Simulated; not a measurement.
This input for ScAs (rocksalt structure) was spoiled on purpose:

```yaml
crystal:
  lattice:
    - [0.0, 2.7417387849, 2.7417387849]
    - [2.7417387849, 0.0, 2.7417387849]
    - [2.7417387849, 2.7417387849, 0.0]
  atoms:
    - { symbol: Sc, position: [0.5, 0.5, 0.5] }
    - { symbol: As, position: [0.0, 0.0, 0.0] }
basis:
  ecutwfc: 420
  ecutrho_ratio: 0
kpoints:
  mp_grid: { grid: [10, 10, 10] }
hamiltonian:
  xc: pbe
scf:
  occupations: { method: gaussian, width: 0.05 }
  max_iter: 50
output:
  forces: true
  stress: true
magnetization:
  noncollinear: true
  spin_orbit: true
```

Launched as:
```sh
dft run input.yaml --threads 4 --pin off --max-ram 7168MiB --backend cpu --events-out ev --progress --plain --runs-dir out
```

Problem. What is wrong with it?

Solution. A density cutoff under the waves'. Against the sound input: basis.ecutrho_ratio: 4 → 0 (the cap on iterations is only a precaution).

What the program printed:

```
Error: invalid value for `basis.ecutrho_ratio`: must be in [1, 1024]; got 0
```

The input was refused before any iteration. It ran for 0.17 s on 4 threads of Intel(R) Xeon(R) Platinum 8259CL CPU @ 2.50GHz (Skylake/Cascade Lake), with other jobs on the host, peak memory 0.12 GiB. The run before the change (PBE with spin–orbit coupling, 420 eV, 10×10×10 mesh) gave:

```tsv
run	P (GPa)	gap on the mesh (eV)	cell moment (μB)	largest force component (eV/Å)
sound	0.0	metal	0.00 (no moment typed)	0.000
```

The start was a prototype's sites filled with these elements; the Crystallography Open Database holds the compound in this structure.
